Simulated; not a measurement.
## Charge transition levels of an added Sb started as a split pair with an Sb atom in zincblende GaSb

Supercell of 65 atoms (a = 12.227 Å, b = 12.227 Å, c = 12.227 Å, α = 90.00°, β = 90.00°, γ = 90.00°), the single k point (¼, ¼, ¼) without its symmetry partners, the program with PAW and plane waves, without spin–orbit coupling. Each charge state was relaxed with PBEsol; where several starts ran, each row takes the lowest. The valence top and gap of the host come from its small cell on a dense mesh, with the band extrema sought between the mesh points, lined up by the mean potential. Energies hold the monopole and alignment terms (assumed dielectric constant 15.7) and put the Fermi level at the host's valence top.

PBEsol (host gap 0.00 eV):

```csv
charge,energy less that of q = +1 (eV),moment (μB),nearest atoms to the placed atom or the middle of the vacant sites (Å)
+1,0.000,0 (no spin),"Ga 2.63, Sb 2.75, Ga 2.91, Ga 2.92"
0*,0.166,1.0,"Ga 2.56, Sb 2.80, Ga 2.89, Ga 2.95"
−1,0.445,0 (no spin),"Ga 2.56, Ga 2.60, Sb 2.73, Sb 3.27"
−2*,1.393,0.6,"Ga 2.52, Ga 2.81, Ga 2.82, Sb 2.87"
−3*,2.305,0 (no spin),"Ga 2.52, Ga 2.82, Ga 2.82, Sb 2.86"
```

Problem. Where do the PBEsol transition levels lie? A level (q/q′) is [E(q′) − E(q)]/(q − q′).

Solution. Among the charges computed, from the valence top: (+1/0) at 0.17 eV (with a starred state), above the gap; (0/−1) at 0.28 eV (with a starred state), above the gap; (−1/−3) at 0.93 eV (with a starred state), above the gap.

* the charge sits partly or wholly in a band of the host, so this cell can't place a level with this state, and a match or miss with it says little.

A level within a few tenths of an eV of an edge may be shallow, or near the edge only because that functional's gap is too small. A cell of this size at one k point can't place a shallow carrier.

Each state relaxed from few starts and may have missed a lower structure; the structure can change with the charge, also beyond the atoms listed.

PBEsol closes or nearly closes the host's gap, so its charge states and levels have no sound basis.

The alignment term reaches 0.64 eV here, and the levels are uncertain by a good part of that.

Spin–orbit coupling would shift the host's band edges by tenths of an eV or more.

By PBEsol the host's top filled band at this k point lies 0.25 eV below the valence top and its lowest empty band 0.45 eV above the conduction edge. A charge in those bands shifts the levels by as much, and the point-charge term doesn't apply to it.

A level outside the gap means that one of its two charge states isn't stable for a Fermi level in the gap, in this cell.

The two unstarred states, +1 and −1, both keep a short Sb–Sb contact, 2.75 and 2.73 Å, in the range of a single bond. The two extra electrons therefore don't appear to fill an orbital that is strongly antibonding between these atoms. The main change is towards gallium: the +1 state has one Ga at a normal bond length and others at stretched distances, whereas the −1 state has two, at 2.56 and 2.60 Å. This suggests that the added charge goes into Sb–Ga bonding and lone-pair character on antimony, as its preference for three bonds and a lone pair would favour.

Real GaSb is a direct-gap semiconductor, not the gapless host found here. The semilocal functional probably puts the s-like conduction minimum too low against the p-like valence top. "Above the gap" therefore doesn't rule out levels inside the real gap, nor does it establish the interstitial as a donor. The moment of the neutral cell likewise doesn't demonstrate an unpaired electron localised on antimony.

Wall-clock times, where recorded: PBEsol single point (4 runs, 2 to 64 atoms), 1.9 to 18 s each on 2 to 8 threads, plus one NVIDIA GB300 GPU for 2 of the runs; PBEsol relaxation (5 runs, 65 atoms), 8.5 to 17 s each on one NVIDIA GB200 GPU, with 8 threads. They ran on 2 to 8 threads of Arm Neoverse V2 (where recorded), plus one NVIDIA GB200 or GB300 GPU for 7 of the runs. Each time covers all that its run computed. Some machines were shared, and the program was a development build.
